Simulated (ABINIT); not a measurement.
# TePd (Pm-3m) in ABINIT: single point with LDA

Aim: the single point of TePd with LDA.

All numbers are computed with ABINIT 10.8.3 (patched build); they aren't measurements. Logs are shortened: lines on timing, memory, paths and dates and some standing lists are left out, and cuts for length are marked. The log counts tension as positive stress, the text compression.

## 1. Starting point

Symmetry: Pm-3m, No. 221, cubic system. Conventional cell: a = 3.631 Å, b = 3.631 Å, c = 3.631 Å, α = 90.00°, β = 90.00°, γ = 90.00°. Around Pd (site symmetry m-3m) lie 8 Te at 3.14 Å. Around Te (site symmetry m-3m) lie 8 Pd at 3.14 Å.

Measurements of this composition are mostly on another form, of space group No. 194.

## 2. Single point, LDA

Contents of run.abi:

```
# Pseudopotentials
pp_dirpath "./"
pseudos "Pd.hgh, Te.hgh"

# Structure
acell 3.63109312 3.63109312 3.63109312 Angstrom
rprim
     1.0000000000     0.0000000000     0.0000000000
     0.0000000000     1.0000000000     0.0000000000
     0.0000000000     0.0000000000     1.0000000000
ntypat 2
znucl 46 52
natom 2
typat 1 2
xred
     0.0000000000     0.0000000000     0.0000000000
     0.5000000000     0.5000000000     0.5000000000

# Plane-wave basis
ecut 38.0

# k points
kptopt 1
ngkpt 5 5 5
nshiftk 1
shiftk 0.0 0.0 0.0

# Exchange and correlation
ixc 7

# Bands and occupations
nband 12
occopt 3
tsmear 0.00183747

# SCF cycle
nstep 100
tolvrs 1.0e-10

# Output
iomode 3
prtwf 0
prtden 0
prteig 0
prtebands 0
```

Potentials or basis: HGH LDA.

On the command line:

```bash
> abinit run.abi > log 2>&1
```

run.abo:

```text
.Version 10.8.3 of ABINIT
 Symmetries : space group Pm -3 m (#221); Bravais cP (primitive cubic)
================================================================================
 Values of the parameters that define the memory need of the present run
     intxc =       0    ionmov =       0      iscf =       7    lmnmax =       6
     lnmax =       6     mgfft =      40  mpssoang =       3    mqgrid =    3001
     natom =       2  nloc_mem =       1    nspden =       1   nspinor =       1
    nsppol =       1      nsym =      48    n1xccc =       0    ntypat =       2
    occopt =       3   xclevel =       1
       mpw =        3651          nfft =       64000          nkpt =          10
================================================================================
================================================================================

--------------------------------------------------------------------------------
------------- Echo of variables that govern the present computation ------------
--------------------------------------------------------------------------------
 -outvars: echo values of preprocessed input variables --------
            acell      6.8617715345E+00  6.8617715345E+00  6.8617715345E+00 Bohr
              amu      1.06420000E+02  1.27600000E+02
             ecut      3.80000000E+01 Hartree
              ixc           7
         kptrlatt        5    0    0      0    5    0      0    0    5
          kptrlen      3.43088577E+01
            natom           2
            nband          12
            ngfft          40      40      40
             nkpt          10
            nstep         100
             nsym          48
           ntypat           2
           occopt           3
           prtden           0
        prtebands           0
           prteig           0
            prtwf           0
          spgroup         221
           tolvrs      1.00000000E-10
           tsmear      1.83747000E-03 Hartree
            typat      1  2
           xangst      0.0000000000E+00  0.0000000000E+00  0.0000000000E+00
                       1.8155465600E+00  1.8155465600E+00  1.8155465600E+00
            xcart      0.0000000000E+00  0.0000000000E+00  0.0000000000E+00
                       3.4308857672E+00  3.4308857672E+00  3.4308857672E+00
             xred      0.0000000000E+00  0.0000000000E+00  0.0000000000E+00
                       5.0000000000E-01  5.0000000000E-01  5.0000000000E-01
            znucl       46.00000   52.00000

================================================================================

 chkinp: Checking input parameters for consistency.

================================================================================
== DATASET  1 ==================================================================

--- !DatasetInfo
iteration_state: {dtset: 1, }
dimensions: {natom: 2, nkpt: 10, mband: 12, nsppol: 1, nspinor: 1, nspden: 1, mpw: 3651, }
cutoff_energies: {ecut:  38.0, pawecutdg:  -1.0, }
[... 98 lines left out ...]
 Integrated electronic density in atomic spheres:
 ------------------------------------------------
 Atom  Sphere_radius  Integrated_density
    1        2.00000          7.38879658
    2        2.00000          2.05247650
================================================================================

 ----iterations are completed or convergence reached----

 Mean square residual over all n,k,spin=   32.451E-09; max=  30.572E-07
 reduced coordinates (array xred) for    2 atoms
       0.000000000000      0.000000000000      0.000000000000
       0.500000000000      0.500000000000      0.500000000000
 rms dE/dt=  0.0000E+00; max dE/dt=  0.0000E+00; dE/dt below (all hartree)
    1       0.000000000000      0.000000000000      0.000000000000
    2       0.000000000000      0.000000000000      0.000000000000

 cartesian coordinates (angstrom) at end:
    1      0.00000000000000     0.00000000000000     0.00000000000000
    2      1.81554656000000     1.81554656000000     1.81554656000000

 cartesian forces (hartree/bohr) at end:
    1     -0.00000000000000    -0.00000000000000    -0.00000000000000
    2     -0.00000000000000    -0.00000000000000    -0.00000000000000
 frms,max,avg= 0.0000000E+00 0.0000000E+00   0.000E+00  0.000E+00  0.000E+00 h/b

 cartesian forces (eV/Angstrom) at end:
    1     -0.00000000000000    -0.00000000000000    -0.00000000000000
    2     -0.00000000000000    -0.00000000000000    -0.00000000000000
 frms,max,avg= 0.0000000E+00 0.0000000E+00   0.000E+00  0.000E+00  0.000E+00 e/A
 length scales=  6.861771534468  6.861771534468  6.861771534468 bohr
              =  3.631093120000  3.631093120000  3.631093120000 angstroms
 Fermi (or HOMO) energy (hartree) =   0.07301   Average Vxc (hartree)=  -0.37485
 Eigenvalues (hartree) for nkpt=  10  k points:
 kpt#   1, nband= 12, wtk=  0.00800, kpt=  0.0000  0.0000  0.0000 (reduced coord)
  -0.39909   -0.03504   -0.03504    0.00132    0.00132    0.00132    0.04412    0.04412
   0.04412    0.11824    0.31281    0.31281
      occupation numbers for kpt#   1
   2.00000    2.00000    2.00000    2.00000    2.00000    2.00000    2.00000    2.00000
   2.00000    0.00000    0.00000    0.00000
 prteigrs : prtvol=0 or 1, do not print more k-points.

--- !EnergyTerms
iteration_state     : {dtset: 1, }
comment             : Components of total free energy in Hartree
kinetic             :  2.84234359503982E+01
hartree             :  7.05491620181811E+00
xc                  : -6.60880806980276E+00
Ewald energy        : -3.51297599454475E+01
psp_core            :  3.97476586773267E+00
local_psp           : -1.85300116626767E+01
non_local_psp       : -1.63847243120141E+01
internal            : -3.72001859699921E+01
'-kT*entropy'       : -4.77610380444289E-04
total_energy        : -3.72006635803725E+01
total_energy_eV     : -1.01228162529232E+03
band_energy         : -1.02693588402930E+00
...

 Cartesian components of stress tensor (hartree/bohr^3)
  sigma(1 1)=  5.30706370E-04  sigma(3 2)=  0.00000000E+00
  sigma(2 2)=  5.30706370E-04  sigma(3 1)=  0.00000000E+00
  sigma(3 3)=  5.30706370E-04  sigma(2 1)=  0.00000000E+00

-Cartesian components of stress tensor (GPa)         [Pressure= -1.5614E+01 GPa]
- sigma(1 1)=  1.56139205E+01  sigma(3 2)=  0.00000000E+00
- sigma(2 2)=  1.56139205E+01  sigma(3 1)=  0.00000000E+00
- sigma(3 3)=  1.56139205E+01  sigma(2 1)=  0.00000000E+00

== END DATASET(S) ==============================================================
================================================================================

 -outvars: echo values of variables after computation  --------
            acell      6.8617715345E+00  6.8617715345E+00  6.8617715345E+00 Bohr
           etotal     -3.7200663580E+01
            fcart     -0.0000000000E+00 -0.0000000000E+00 -0.0000000000E+00
                      -0.0000000000E+00 -0.0000000000E+00 -0.0000000000E+00
           strten      5.3070637009E-04  5.3070637009E-04  5.3070637009E-04
                       0.0000000000E+00  0.0000000000E+00  0.0000000000E+00
           xangst      0.0000000000E+00  0.0000000000E+00  0.0000000000E+00
                       1.8155465600E+00  1.8155465600E+00  1.8155465600E+00
             xred      0.0000000000E+00  0.0000000000E+00  0.0000000000E+00
                       5.0000000000E-01  5.0000000000E-01  5.0000000000E-01
 Calculation completed.
```

Run time: 15 s. Hardware: 1 thread of Arm Neoverse V1, shared host; peak memory 0.07 GiB.

Results:

- Free energy: -1012.2816 eV
- Pressure: -15.6 GPa
- Band gap on the k mesh: none (metal or under the smearing width)
- Valence electrons inside the program's atomic spheres: Pd 7.39; Te 2.05

Caveat: so large a pressure means that the cell lies far from this level's equilibrium, or that cutoff or potentials fall short; HGH potentials are hard and often keep d shells in the core, so these values are rough.
